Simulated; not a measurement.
The calculation used DFT PBE, scalar-relativistic, plane waves, PAW. All cells share a 420 eV cutoff and Γ-centred k meshes spaced at most about 0.3 Å⁻¹ (about 0.25 or finer for metals, 2π included). No spin polarisation.

Temperature and zero-point effects are left out.

Two forms of Ge7As were relaxed alike.

A.

```
CELL_PARAMETERS angstrom
5.82465 0.00000 0.00000
0.00000 5.82465 0.00000
0.00000 0.00000 5.82465
ATOMIC_POSITIONS crystal
Ge 0.25382 0.25382 0.25382
Ge 0.00000 0.50000 0.50000
Ge 0.50000 0.50000 0.00000
Ge 0.50000 0.00000 0.50000
Ge 0.74618 0.25382 0.74618
Ge 0.74618 0.74618 0.25382
Ge 0.25382 0.74618 0.74618
As 0.00000 0.00000 0.00000
```

B.

```
CELL_PARAMETERS angstrom
4.08885 2.36070 6.80860
-4.08885 2.36070 6.80860
0.00000 -4.72140 6.80860
ATOMIC_POSITIONS crystal
Ge 0.43822 0.43822 0.43822
Ge 0.56095 0.06414 0.56095
Ge 0.93643 0.44414 0.93643
Ge 0.93643 0.93643 0.44414
Ge 0.44414 0.93643 0.93643
Ge 0.06414 0.56095 0.56095
Ge 0.56095 0.56095 0.06414
Ge 0.06357 0.06357 0.55586
Ge 0.55586 0.06357 0.06357
Ge 0.06357 0.55586 0.06357
Ge 0.43905 0.43905 0.93586
Ge 0.56178 0.56178 0.56178
Ge 0.93586 0.43905 0.43905
Ge 0.43905 0.93586 0.43905
As 0.06563 0.06563 0.06563
As 0.93437 0.93437 0.93437
```

Task: Which form is favoured at zero pressure, and by what margin per atom?

Result: They are level within the accuracy (2 meV/atom apart, with B the lower in these runs). A has Ge and As ordered on diamond sites, space group P-43m (No. 215), 24.7 Å³/atom and no gap on its mesh; B has Ge and As ordered on diamond sites, space group R-3m (No. 166), 24.6 Å³/atom and no gap. Counting Ge atoms around As (those within 1.25 times the shortest such distance or 1.15 times the sum of covalent radii), A has As 4 and B has As 3. A and B both hold Ge–Ge bonds in all directions. Even the lower one lies +0.06 eV/atom against the reference forms of the elements (uncorrected), so neither is stable at this level. In A, Ge on a site of symmetry 3m is surrounded by 3 Ge at 2.51 Å and 1 As at 2.56 Å; Ge on a site of symmetry -42m is surrounded by 4 Ge at 2.51 Å; around As lie 4 Ge at 2.56 Å. In B, Ge on a site of symmetry 3m is surrounded by 4 Ge at 2.50–2.52 Å; around Ge on a site of symmetry m lie 4 Ge at 2.50–2.53 Å; As has 3 Ge at 2.53 Å and 1 As at 2.68 Å; 1 more site not described. Both come from invented guesses. The lowest form computed isn't among them: it has space group P-3m1 (No. 164), 23.8 Å³/atom and lies 51 meV/atom below the best shown.

For metals, differences of a few meV/atom aren't resolved. Cells relaxed within their symmetry can be saddle points. Some types were kept out of the candidates beforehand, so the set may lack a known form.
